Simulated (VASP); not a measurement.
# MnS: DFT+U run

MnS, F-43m (no. 216), 4 atoms in the cell. PBE, DFT+U; PAW potentials Mn_pv, S (PBE set).

U: 6 eV on Mn d; Moments started: antiparallel; LDAUTYPE: 2.

## Input

INCAR:
```
ALGO = Normal
AMIX = 0.2
AMIX_MAG = 0.8
BMIX = 1E-4
BMIX_MAG = 1E-4
EDIFF = 1E-6
ENCUT = 700
GGA = PE
ISIF = 2
ISMEAR = 0
ISPIN = 2
LASPH = T
LCHARG = F
LDAU = T
LDAUJ = 0 0
LDAUL = 2 -1
LDAUPRINT = 1
LDAUTYPE = 2
LDAUU = 6 0
LMAXMIX = 4
LORBIT = 11
LREAL = F
LWAVE = F
MAGMOM = 5 -5 0 0
NELM = 200
PREC = Accurate
SIGMA = 0.05
```

KPOINTS:
```
Automatic mesh
0
Gamma
  9 9 7
  0 0 0
```

POSCAR:
```
MnS
1.0
    0.0000000000      2.4734634191      2.4734634191
    0.0000000000     -2.4734634191      2.4734634191
    4.9469268382      0.0000000000      0.0000000000
Mn S
2 2
Direct
    0.0000000000      0.0000000000      0.0000000000
    0.5000000000      0.5000000000      0.5000000000
    0.5000000000      0.0000000000      0.7500000000
    0.0000000000      0.5000000000      0.2500000000
```

Commands:
```
cat potpaw_PBE.64/Mn_pv/POTCAR potpaw_PBE.64/S/POTCAR > POTCAR
mpirun -np 4 vasp_std > vasp.out
```

## Result

- Gap (eV): 1.72
- Largest site moment (muB): 4.23

The moments started antiparallel.

Limits: The series keep one set of starting moments; the cell is strongly compressed; the moments are antiparallel here, which needn't be the real order.

VASP 6.6.1 took 45 s on 4 cores (AMD EPYC 9R45 (Zen 5)), a shared host.
